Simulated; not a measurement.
**CsO2: response to strain**

CsO2 is deformed so: zz strain of +2 %. What stress and forces result, by LAPW, PAW and all-electron datasets made for the crystal?

Program: an electronic-structure code. Level of theory: DFT PBEsol, scalar-relativistic. These are calculated values, not measurements.

## 1. The structure to begin with

The structure is tetragonal, space group I4/mmm (No. 139). The conventional cell has a = 4.477 Å, b = 4.477 Å, c = 7.350 Å, α = 90.00°, β = 90.00°, γ = 90.00°. Cs (site symmetry 4/mmm) is surrounded by 10 O at 3.08 to 3.22 Å. Around O (site symmetry 4mm) lie 1 O at 1.19 Å.

Coordinates:

```cif
data_structure
_symmetry_space_group_name_H-M 'I4/mmm'
_symmetry_Int_Tables_number 139
_cell_length_a 4.4770
_cell_length_b 4.4770
_cell_length_c 7.3500
_cell_angle_alpha 90.000
_cell_angle_beta 90.000
_cell_angle_gamma 90.000
_cell_volume 147.32
loop_
_atom_site_label
_atom_site_type_symbol
_atom_site_symmetry_multiplicity
_atom_site_Wyckoff_symbol
_atom_site_fract_x
_atom_site_fract_y
_atom_site_fract_z
_atom_site_occupancy
Cs1 Cs 2 a 0.00000 0.00000 0.00000 1
O1 O 4 e 0.00000 0.00000 0.41890 1
```

The file gives the conventional cell by its symmetry; the runs use the cell typed in the input.

Atoms are numbered in the order of the input: Cs1, O2, O3.

## 2. The deformed structure

Space group I4/mmm before, I4/mmm after.

## 3. LAPW, all electrons

input.yaml reads:

```yaml
crystal:
  lattice:
    - [-2.2385, 2.2385, 3.7485]
    - [2.2385, -2.2385, 3.7485]
    - [2.2385, 2.2385, -3.7485]
  atoms:
    - { symbol: Cs, position: [0.0, 0.0, 0.0] }
    - { symbol: O, position: [0.4189, 0.4189, 0.0] }
    - { symbol: O, position: [0.5811, 0.5811, 0.0] }
kpoints:
  mp_grid: { grid: [8, 8, 8] }
  band_path:
    path:
      - [0.0, 0.0, 0.0]
      - [0.0, 0.0, 0.5]
      - [0.25, 0.25, 0.25]
      - [0.0, 0.5, 0.0]
      - [0.0, 0.0, 0.0]
      - [0.5, 0.5, -0.5]
      - [0.3391536598, 0.6608463402, -0.3391536598]
      - [-0.3391536598, 0.3391536598, 0.3391536598]
      - [0.0, 0.0, 0.0]
    npoints: 5
scf:
  occupations: { method: fermi_dirac, width: 0.03 }
hamiltonian:
  xc: pbesol
  pseudopotentials: { kind: all_electron, lapw: { basis_error: 0.0005 } }
output:
  forces: true
  stress: true
  eigenvalues: true
```

Started as:

```console
$ dft run input.yaml --threads 1 --pin off --max-ram 4096MiB --backend cpu --events-out ev --progress --plain --runs-dir out
```

## 4. Frozen-core PAW

input.yaml reads:

```yaml
crystal:
  lattice:
    - [-2.2385, 2.2385, 3.7485]
    - [2.2385, -2.2385, 3.7485]
    - [2.2385, 2.2385, -3.7485]
  atoms:
    - { symbol: Cs, position: [0.0, 0.0, 0.0] }
    - { symbol: O, position: [0.4189, 0.4189, 0.0] }
    - { symbol: O, position: [0.5811, 0.5811, 0.0] }
kpoints:
  mp_grid: { grid: [8, 8, 8] }
scf:
  occupations: { method: fermi_dirac, width: 0.03 }
hamiltonian:
  xc: pbesol
  pseudopotentials: { kind: paw }
output:
  forces: true
  stress: true
  eigenvalues: true
  efg: { contact_densities: true }
  write_density: true
  write_potential: true
  elf: true
  volumetric_format: npy
```

## 5. Datasets made for this crystal

Edit input.yaml of step 4 so:

```diff
@@ -15,3 +15,3 @@
   xc: pbesol
-  pseudopotentials: { kind: paw }
+  pseudopotentials: { kind: all_electron, datasets: crystal }
 output:
@@ -21,5 +21 @@
   efg: { contact_densities: true }
-  write_density: true
-  write_potential: true
-  elf: true
-  volumetric_format: npy
```

(Steps that only read results are left out.)

What does the calculation give? Wanted: pressure; largest shear or deviatoric stress.

As calculated:

| quantity | value |
| --- | --- |
| pressure | LAPW 3.66, PAW 3.54, crystal datasets 3.66 GPa |
| largest shear or deviatoric stress (LAPW) | 10.89 GPa |

In words: The largest part of the stress beyond the pressure is 10.89 GPa in size, in the zz component; the atoms are carried along and not relaxed. No run of the undeformed cell stands beside it, so pressure and stress hold what the given cell had before the change, as far as its symmetry allows. PAW: stress within 0.38 GPa of LAPW, forces within 151 meV/Å. Crystal datasets: stress within 0.01 GPa of LAPW, forces within 2 meV/Å. Spin-orbit coupling is left out, though the cell holds Cs; in elements this heavy it can shift bands and gaps by tenths of an eV. CsO2 has an odd count of electrons, so a run without spin can force a false metal and spoil its energy.

Cost: 3 timed runs behind this (inputs of 3 atoms) took 4.3 s to 3 min of wall time each, on one thread of Intel Xeon 6975P-C (Granite Rapids). The hosts were shared, and the program was a development build.
